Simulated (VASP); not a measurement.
# TlCl: relaxation of the atoms

TlCl, slab, 10 atoms in the cell. PBE, relaxation of the atoms; PAW potentials Tl_d, Cl (PBE set).

## Input

INCAR:
```
SYSTEM = TlCl
PREC = Normal ; ENCUT = 300
EDIFF = 1E-7 ; ISMEAR = 1
SIGMA = 0.1 ; LREAL = .False.
LASPH = .True. ; NELM = 100
ALGO = Normal ; LWAVE = .False.
LCHARG = .False. ; IBRION = 2
NSW = 150 ; ISIF = 2
EDIFFG = -0.002 ; POTIM = 0.5
KPAR = 8
```

KPOINTS:
```
k-points
0
Gamma
  6 4 1
```

POSCAR:
```
TlCl
1.0
    3.8340000000      0.0000000000      0.0000000000
    0.0000000000      5.4220947981      0.0000000000
    0.0000000000      0.0000000000     25.8441895963
Tl Cl
5 5
Selective dynamics
Direct
    0.0000000000      0.5000000000      0.2902010000  F F F
    0.0000000000      0.0000000000      0.3951000000  F F F
   -0.0097030000      0.5074250000      0.5009770000  T T T
    0.0053150000      0.0003630000      0.6063650000  T T T
   -0.0133080000      0.4979180000      0.7085070000  T T T
    0.5000000000      0.0000000000      0.2902010000  F F F
    0.5000000000      0.5000000000      0.3951000000  F F F
    0.4950200000      0.0165350000      0.5026990000  T T T
    0.4510080000      0.4758630000      0.6044310000  T T T
    0.4923710000      0.0027300000      0.7103820000  T T T
```

Commands:
```
cat potpaw_PBE.64/Tl_d/POTCAR potpaw_PBE.64/Cl/POTCAR > POTCAR
mpirun -np 8 vasp_std > vasp.out
```

## Result

- Two shortest distances of each atom (Å): 3.028, 3.028, 3.142, 3.142, 3.143, 3.153, 3.184, 3.184, 3.186, 3.186, 3.222, 3.222, 3.284, 3.320, 3.320, 3.320, 3.320, 3.320, 3.320, 3.320
- Ionic steps: 93
- Electronic steps: 946
- Largest force left (eV/Å): 0.0019

VASP 6.6.1 took 697 s on 8 cores (Intel Xeon 6975P-C (Granite Rapids)), a shared host.
